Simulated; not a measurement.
Theory: DFT PBE, scalar-relativistic, plane waves, PAW. All cells share a 420 eV cutoff and Γ-centred k meshes spaced at most about 0.3 Å⁻¹ (about 0.25 or finer for metals, 2π included). No spin polarisation.

All energies are static (0 K, no zero-point motion).

Task: Which of these relaxed structures of Bi2TeO4 is the lowest in energy?
A.

Space group I4mm (No. 107). a = 6.637 Å, b = 6.637 Å, c = 6.815 Å, α = 90.00°, β = 90.00°, γ = 90.00°
```
atom  site  symmetry       x       y       z
  Bi    4b      2mm. 0.0000  0.5000  0.3187
  Te    2a       4mm  0.0000  0.0000  0.6896
   O    8c       ..m  0.3017  0.3017  0.3000
```

B.

Space group P4/mmm (No. 123). a = 6.079 Å, b = 6.079 Å, c = 3.212 Å, α = 90.00°, β = 90.00°, γ = 90.00°
| atom | site | symmetry | x | y | z |
| --- | --- | --- | --- | --- | --- |
| Bi | 2e | mmm. | 0.5000 | 0.0000 | 0.5000 |
| Te | 1a | 4/mmm | 0.0000 | 0.0000 | 0.0000 |
| O | 4j | m.2m | 0.2515 | 0.2515 | 0.0000 |

C.

Space group I4/mmm (No. 139). a = 4.192 Å, b = 4.192 Å, c = 13.492 Å, α = 90.00°, β = 90.00°, γ = 90.00°
```
atom  site  symmetry       x       y       z
  Bi    4e       4mm  0.0000  0.0000  0.3347
  Te    2a     4/mmm  0.0000  0.0000  0.0000
   O    4c      mmm. 0.0000  0.5000  0.0000
   O    4e       4mm  0.0000  0.0000  0.1693
```

Result: A. The next of these, B, lies 290 meV/atom higher. Counting O atoms around Bi and Te (those within 1.25 times the shortest such distance or 1.15 times the sum of covalent radii, 1.27 where that leaves under three; the shortest distance is added where it exceeds 1.18 times the sum of covalent radii): A has Bi 4, Te 4; B has Bi 8 from 2.7 Å, Te 4; C has Bi 1, Te 6. All come from invented guesses. The lowest form computed isn't among them: it has space group I4/mmm (No. 139), 16.3 Å³/atom and lies 36 meV/atom below the best shown.

For metals, differences of a few meV/atom aren't resolved. Spin–orbit coupling, which can matter for Bi and Te, is left out. Cells relaxed within their symmetry can be saddle points. Some types were kept out of the candidates beforehand, so the set may lack a known form.
